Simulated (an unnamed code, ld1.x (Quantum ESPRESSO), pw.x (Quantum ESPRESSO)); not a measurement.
Equation-of-state test of one TM potential (zirconium (Zr))

```
Element                 : zirconium (Zr)
Generator               : ld1.x (Quantum ESPRESSO) 7.5
Type                    : norm-conserving Troullier–Martins (Kleinman–Bylander form)
Functional              : LDA (PW92)
Relativity              : scalar-relativistic
Frozen core             : [Kr]
Valence charge          : 4
Reference configuration : 4d2 5s2 5p0
Partial waves           : 5p (bound, empty): rc 2.95 bohr; 4d (bound): rc 2.70 bohr; 5s (bound): rc 3.45 bohr
Local potential         : the s channel
Core correction         : Bessel-smoothed model core inside 2.20 bohr
```

Crystal test: diamond Zr in pw.x 7.5, no spin, 8³ k-points, Fermi–Dirac smearing 0.01 Ry, cutoffs 50/200 Ry. The reference is all-electron LAPW (unnamed code) with the same functional, mesh and smearing; V0 and B0 come from Birch–Murnaghan fits to the pressures at five volumes. Errors are pseudo minus all-electron; Δ is the rms difference of the E(V) curves that follow from these fits, minima aligned, over ±6 % about the mean V0. Mesh and smearing are coarse, so the numbers serve the comparison and aren't converged zero-temperature values; the lattice is a test structure that the element need not adopt.

All-electron: a0 = 6.063 Å (V0 = 27.86 Å³/atom), B0 = 39.1 GPa.

**Question.** How far does the potential miss the all-electron equation of state?

**Answer.** mean pressure error (GPa): +2.90. The pressure does not cross zero within the volumes sampled, so no fit is given. The largest radius (3.45 bohr) exceeds half the bond length (2.48 bohr), so the spheres overlap, which is one possible source of error among others. This is a poor potential for the solid.

```csv
V (Å³/atom),P all-electron (GPa),P pseudo (GPa)
26.466,2.16,5.15
27.163,1.01,4.00
27.859,-0.00,2.91
28.555,-0.93,1.91
29.252,-1.79,0.99
```

**Question.** At the middle volume, how do free energy and pressure move when the wave cutoff is lowered (ecutrho kept at four times it)?

**Answer.**

| cutoff (Ry) | shift of F (meV/atom) | shift of P (GPa) |
| --- | --- | --- |
| 22 | +104.8 | -4.05 |
| 30 | +2.3 | -0.04 |
| 40 | +1.1 | -0.01 |

The run at the middle volume (29 k-points, 10 iterations) took about 12 s on one core of a shared host (Neoverse-V2, 96 threads, 742 GiB, load 68).
